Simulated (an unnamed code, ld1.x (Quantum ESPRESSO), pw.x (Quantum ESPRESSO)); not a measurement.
**From atom to crystal: TM potential for Au (Z = 79)**

| Property | Result |
| --- | --- |
| Element | gold (Au) |
| Generator | ld1.x (Quantum ESPRESSO) 7.5 |
| Type | norm-conserving Troullier–Martins (Kleinman–Bylander form) |
| Functional | PBE |
| Relativity | scalar-relativistic |
| Frozen core | [Xe] 4f14 |
| Valence charge | 11 |
| Reference configuration | 5d10 6s1 6p0 |
| Partial waves | 6s (bound): rc 1.75 bohr; 6p (bound, empty): rc 2.50 bohr; 5d (bound): rc 2.40 bohr |
| Local potential | the d channel |
| Core correction | a·sin(br)/r model core, default radius (core density twice the valence density) |

Crystal test: sc Au in pw.x 7.5, no spin, 12³ k-points, Fermi–Dirac smearing 0.01 Ry, cutoffs 85/340 Ry. The lattice is a test structure that the element need not adopt, and mesh and smearing are coarse.

pw.x input:

```
&control
  calculation='scf', prefix='x', pseudo_dir='./', outdir='./tmp', tstress=.true., disk_io='none'
/
&system
  ibrav=0, nat=1, ntyp=1, ecutwfc=85, ecutrho=340, nbnd=13,
  occupations='smearing', smearing='fd', degauss=0.01
/
&electrons
  conv_thr=1e-09, mixing_beta=0.4, electron_maxstep=70
/
ATOMIC_SPECIES
Au 1.0 Au.UPF
CELL_PARAMETERS angstrom
  2.74982919 0.00000000 0.00000000
  0.00000000 2.74982919 0.00000000
  0.00000000 0.00000000 2.74982919
ATOMIC_POSITIONS crystal
Au 0.0000 0.0000 0.0000
K_POINTS automatic
12 12 12 0 0 0
```

```bash
pw.x < Au.scf.in > Au.scf.out
```

Problem. How does the run end?

Solution. It converges; the pressure is -36.63 GPa against -0.30 GPa from all-electron LAPW. This is a poor potential for the solid. Note: ghost states, extra bound levels that the all-electron valence spectrum of the same l lacks: s at -40.5 eV, p at -2.09 eV. A true bound ghost makes a file unfit for plane-wave use. Atomic configuration tests: 2 of 7 tests not solved or not reliable. The log shows:

```
     scf convergence threshold =      1.0E-09
     Exchange-correlation= PBE
     number of k points=    84  Fermi-Dirac smearing, width (Ry)=  0.0100
     iteration #  1     ecut=    85.00 Ry     beta= 0.40
     total energy              =     -95.92483869 Ry
     estimated scf accuracy    <       2.61465615 Ry
     iteration #  2     ecut=    85.00 Ry     beta= 0.40
     total energy              =     -95.60070909 Ry
     estimated scf accuracy    <       0.70274457 Ry
     iteration #  3     ecut=    85.00 Ry     beta= 0.40
     total energy              =     -95.59827570 Ry
     estimated scf accuracy    <       0.05101591 Ry
     iteration #  4     ecut=    85.00 Ry     beta= 0.40
     total energy              =     -95.60622833 Ry
     estimated scf accuracy    <       0.00105902 Ry
     [... 2 iterations left out ...]
     iteration #  7     ecut=    85.00 Ry     beta= 0.40
     total energy              =     -95.60592167 Ry
     estimated scf accuracy    <       0.00000130 Ry
     iteration #  8     ecut=    85.00 Ry     beta= 0.40
     total energy              =     -95.60592173 Ry
     estimated scf accuracy    <       0.00000011 Ry
     iteration #  9     ecut=    85.00 Ry     beta= 0.40
     total energy              =     -95.60592175 Ry
     estimated scf accuracy    <          2.2E-09 Ry
     iteration # 10     ecut=    85.00 Ry     beta= 0.40
     the Fermi energy is    11.4189 ev
!    total energy              =     -95.60592175 Ry
     estimated scf accuracy    <          3.9E-10 Ry
     smearing contrib. (-TS)   =      -0.01053161 Ry
     The total energy is F=E-TS. E is the sum of the following terms:
     one-electron contribution =      -1.05484157 Ry
     hartree contribution      =      12.60888840 Ry
     xc contribution           =     -41.08227402 Ry
     ewald contribution        =     -66.06716295 Ry
     convergence has been achieved in  10 iterations
          total   stress  (Ry/bohr**3)                   (kbar)     P=     -366.28
     Message from routine punch:
     Nothing written, as per user request (disk_io='none')
```

Time and hardware: one of the runs behind this took 2.2 s on one thread of Arm Neoverse V1. The machine was shared, so the time is rough.
